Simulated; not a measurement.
**Two states of VN**

```xyz
4
Lattice="4.2187 2.1093 2.1093 2.1093 4.2187 2.1093 2.1093 2.1093 4.2187" Properties=species:S:1:pos:R:3 pbc="T T T"
V     0.0000    0.0000    0.0000
V     4.2187    4.2187    4.2187
N     2.1093    2.1093    2.1093
N     6.3280    6.3280    6.3280
```

Single point with r2SCAN, with U_eff = 2.22 eV on V d (all-electron-ortho-atomic projectors). Cutoff 500 eV, PAW datasets, 7×7×7 Γ-centred k mesh, fermi-dirac filling (width 0.1 eV).

State A: V1 up, V2 down (collinear spin). State B: V1 up, V2 up (collinear spin).

**Question.** Compare the two self-consistent states.

**Answer.** State A is lower by 86.1 meV an atom at zero smearing; in free energy at this smearing B lies +84.1 meV an atom from A.

```
state  free energy (meV/atom)  largest moment in a small sphere (μB)  net moment (μB/cell)  gap on mesh (eV)  pressure (GPa)  largest force (eV/Å)
    A                     0.0                                   1.53                  0.00              0.40             2.9                  0.00
    B                    84.1                                   1.58                  3.89             metal             8.3                  0.31
```

Origin: a known structure type with other elements, at an estimated volume, so it need not be a known compound. Caveats: the state breaks the symmetry of the cell; another magnetic order, which this cell may not hold, can open a gap; the k mesh is coarse if the cell is a metal.

Of two timed runs behind this (inputs of 4 atoms), the shorter needed 56 s of wall time and the longer 4.2 min, on one thread (processor not recorded). The program was a development build.
